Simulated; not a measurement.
## Could AlGaAsN exist in this structure?

Plane-wave DFT with scalar-relativistic PAW potentials. The crystal relaxes under PBE to R3m with a = 3.620 Å, c = 18.070 Å, 17.09 Å³/atom. No spin polarisation. The structure is a made-up candidate, not known to be the stable one.

```cif
data_structure
_symmetry_space_group_name_H-M 'R3m:H'
_symmetry_Int_Tables_number 160
_cell_length_a 3.6201
_cell_length_b 3.6201
_cell_length_c 18.0697
_cell_angle_alpha 90.000
_cell_angle_beta 90.000
_cell_angle_gamma 120.000
_cell_volume 205.08
loop_
_atom_site_label
_atom_site_type_symbol
_atom_site_symmetry_multiplicity
_atom_site_Wyckoff_symbol
_atom_site_fract_x
_atom_site_fract_y
_atom_site_fract_z
_atom_site_occupancy
Al1 Al 3 a 0.00000 0.00000 0.01799 1
Ga1 Ga 3 a 0.33333 0.66667 0.15340 1
As1 As 3 a 0.33333 0.66667 0.28957 1
N1 N 3 a 0.00000 0.00000 0.12238 1
```

Task: Test it against the elements, against displacements at the zone centre and against strain.

Result:
- Energy over the elements: -0.216 eV/atom (PBE, standard states in the same functional, gases uncorrected)
- Optical modes at Γ: all 9 real, 91 to 663 cm⁻¹ (PBEsol, no gap at this level, so no LO-TO term)
- Least eigenvalue of the elastic tensor: 21 GPa (PBEsol, smearing 0.15 eV on a cell relaxed with it; where the run has no gap this value hangs on mesh and smearing)

It passes all three tests. So it is a local minimum against everything tried and bound against the elements. Modes at other wave vectors, other structures and decomposition into other compounds weren't tested here. The modes and the tensor belong to cells relaxed at their own level (16.46 Å³/atom for the tensor), not to the cell shown; modes and shear constants soften as a cell grows, so the larger cell shown may fail a test that the smaller one passes.

Cost: 3 runs of about 42 core-minutes in all, on Intel Xeon Platinum 8375C (Ice Lake), Intel Xeon Platinum 8488C (Sapphire Rapids) (shared hosts).